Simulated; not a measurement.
All numbers below come from an electronic-structure code, DFT PBE, scalar-relativistic, plane waves, PAW. All cells share a 420 eV cutoff and Γ-centred k meshes spaced at most about 0.3 Å⁻¹ (about 0.25 or finer for metals, 2π included). No spin polarisation in the final relaxations.

Each of these unrelaxed guesses is relaxed in cell and atoms within its symmetry. A guess keeps its type if space group and coordination stay and the shape of the cell changes little (axis ratios within about 15 %, angles within 6°); the volume may change.

1. Ca2Ge2N

Space group P-3m1 (No. 164). a = 4.324 Å, b = 4.324 Å, c = 7.204 Å, α = 90.00°, β = 90.00°, γ = 120.00°
```json
{"atom": "Ca", "site": "2d", "symmetry": "3m.", "x": "0.3333", "y": "0.6667", "z": "0.6286"}
{"atom": "Ge", "site": "2d", "symmetry": "3m.", "x": "0.3333", "y": "0.6667", "z": "0.2571"}
{"atom": "N", "site": "1a", "symmetry": "-3m.", "x": "0.0000", "y": "0.0000", "z": "0.0000"}
```

2. GaB3As4

Space group P-4m2 (No. 115). a = 3.647 Å, b = 3.647 Å, c = 10.315 Å, α = 90.00°, β = 90.00°, γ = 90.00°
```
atom  site  symmetry       x       y       z
  Ga    1d      -4m2  0.0000  0.0000  0.5000
   B    1a      -4m2  0.0000  0.0000  0.0000
   B    2f      2mm. 0.5000  0.5000  0.2500
  As    2g      2mm. 0.5000  0.0000  0.3750
  As    2g      2mm. 0.5000  0.0000  0.8750
```

Task: Which guesses survive the relaxation?

Result: Guess 2 keeps its type.

```csv
guess,kept,start group,end group,V start (Å³/atom),V end,"b/a and c/a, end over start",nearest neighbours start,nearest neighbours end
1,no,P-3m1,P-3m1,23.3,24.0,"1.00, 1.22","Ca 4, Ge 4, N 6","Ca 7, Ge 6, N 6"
2,yes,P-4m2,P-4m2,17.1,16.0,"1.00, 1.03","As 4, B 4, Ga 4","As 4, B 4, Ga 4"
```

Neighbours count within 15 % of an atom's shortest distance; end groups are read at 0.02 Å (0.05 Å in metals).

A magnetic state wasn't ruled out in cells without spin, among them Ca2Ge2N P-3m1. Cells relaxed within their symmetry can be saddle points.

Time and hardware: of two of the runs behind this (PBE cell relaxation; inputs of 5 to 8 atoms), the shorter took 37 s of wall time and the longer 98 s, on one thread of AMD EPYC 9R45 (Zen 5) or Intel Xeon Platinum 8375C (Ice Lake). Launch command: `dft run input.yaml --threads 1 --pin off --max-ram 2560MiB --backend cpu --events-out ev --progress --plain --runs-dir out`. The hosts were shared with other jobs. The program was a development build.
